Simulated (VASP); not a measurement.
Input of a VASP 6.6.1 run:

INCAR

```
ALGO = Fast
DIPOL = 0.5 0.5 0.500
EDIFF = 1E-6
ENCUT = 520
GGA = PE
IDIPOL = 3
ISIF = 2
ISMEAR = 1
KPAR = 4
LASPH = True
LCHARG = True
LDIPOL = True
LREAL = False
LVACPOTAV = True
LVHAR = True
LWAVE = False
NELM = 150
PREC = Accurate
SIGMA = 0.1
```

File KPOINTS:

```
k-points
0
Gamma
  21 21 1
```

File POSCAR:

```
VN                                      
1.0
    2.9124880100      0.0000000000      0.0000000000
    0.0000000000      2.9124880100      0.0000000000
    0.0000000000      0.0000000000     24.2972000000
  V               N             
     6     6
Direct
     1.0000000000000000    0.0000000000000000    0.2926523362331114
     0.5000000000000000    0.5000000000000000    0.3686126762041286
     0.0000000000000000    0.0000000000000000    0.4613512389850625
     0.5000000000000000    0.5000000000000000    0.5386487610149375
     0.0000000000000000    0.0000000000000000    0.6313873237958713
     0.5000000000000000    0.5000000000000000    0.7073476637668882
     0.5000000000000000    0.5000000000000000    0.2813329650110842
     0.0000000000000000    0.0000000000000000    0.3721932212239255
     0.5000000000000000    0.5000000000000000    0.4554284635495921
     1.0000000000000000    0.0000000000000000    0.5445715364504080
     0.5000000000000000    0.5000000000000000    0.6278067787760746
     0.0000000000000000    1.0000000000000000    0.7186670349889156
```

Potentials or basis: VASP PAW PBE potentials, release 64 (V_sv, N).

Command:

```bash
$ cat potpaw_PBE.64/V_sv/POTCAR potpaw_PBE.64/N/POTCAR > POTCAR
$ mpirun -np 4 vasp_std > vasp.out
```

**Question.** Estimate the work function of the upper face.

**Answer.** 3.87 eV.

**Question.** What does it give for the work function of the lower face?

**Answer.** 3.87 eV.

**Question.** Estimate the largest force.

**Answer.** 0.042 eV/Å.

Forces on the atoms (eV/Å):
```
V    0.000  0.000 -0.008
V    0.000  0.000 -0.042
V    0.000  0.000 -0.021
V    0.000  0.000  0.021
V    0.000  0.000  0.042
V    0.000  0.000  0.008
N    0.000  0.000  0.011
N    0.000  0.000  0.024
N    0.000  0.000 -0.002
N    0.000  0.000  0.002
N    0.000  0.000 -0.024
N    0.000  0.000 -0.011
```

Caveat: the run has no spin polarisation.

Cost: the VASP run behind this took 6.8 min on 4 MPI ranks of Intel Xeon 6975P-C (Granite Rapids). The host was shared with other jobs, which can slow a run.
